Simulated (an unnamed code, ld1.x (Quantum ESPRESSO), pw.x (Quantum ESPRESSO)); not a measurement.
From atom to crystal: TM potential for Sb (Z = 51)

- Element: Sb (Z = 51)
- Generator: ld1.x (Quantum ESPRESSO) 7.5
- Type: norm-conserving Troullier–Martins (Kleinman–Bylander form)
- Functional: LDA (PW92)
- Relativity: scalar-relativistic
- Frozen core: [Kr]
- Valence charge: 15
- Reference configuration: 4d10 5s2 5p3
- Partial waves: 5p (bound): rc 2.98 bohr; 4d (bound): rc 1.94 bohr; 5s (bound): rc 2.28 bohr
- Local potential: the s channel
- Core correction: Bessel-smoothed model core, default radius (core density twice the valence density)

Atomic tests: cutoffs needed: 70 Ry and 120 Ry (the cutoffs (Ry, on a coarse ladder) from which the occupation-weighted sum of valence levels, in a spherical-Bessel basis at the reference potential, stays within 10 and 1 mRy of its value at 400 Ry); ghost test: no extra level below or beside the all-electron valence levels (p, d, s, f tested) (spherical-Bessel basis up to 400 Ry, 20 bohr box); largest excitation error: -138 meV (all-electron minus pseudo) for 4d9 5s2 5p3, out of 7 test configurations.

Crystal test: bcc Sb in pw.x 7.5, no spin, 12³ k-points, Fermi–Dirac smearing 0.01 Ry, cutoffs 145/580 Ry. The reference is all-electron LAPW (unnamed code) with the same functional, mesh and smearing; V0 and B0 come from Birch–Murnaghan fits to the pressures at five volumes. Errors are pseudo minus all-electron; Δ is the rms difference of the E(V) curves that follow from these fits, minima aligned, over ±6 % about the mean V0. Mesh and smearing are coarse, so the numbers serve the comparison and aren't converged zero-temperature values; the lattice is a test structure that the element need not adopt.

All-electron: a0 = 3.710 Å (V0 = 25.53 Å³/atom), B0 = 72.6 GPa.

How far does the potential miss the all-electron equation of state?

mean pressure error (GPa): +1.93; a0 (Å): 3.741; a0 error (%): +0.83; B0 error (%): -0.7; Δ (meV/atom): 10.2. This is a poor potential for the solid.

```csv
V (Å³/atom),P all-electron (GPa),P pseudo (GPa)
24.217,4.33,6.69
24.855,2.07,4.19
25.492,0.11,2.01
26.129,-1.60,0.11
26.767,-3.08,-1.54
```

At the middle volume, how do free energy and pressure move when the wave cutoff is lowered (ecutrho kept at four times it)?

```tsv
cutoff (Ry)	shift of F (meV/atom)	shift of P (GPa)
65	+181.8	-11.06
87	+49.5	-0.36
116	+11.2	-0.28
```

The run at the middle volume (72 k-points, 6 iterations) took about 55 s on one core of a shared host (Neoverse-V1, 32 threads, 247 GiB, load 13).
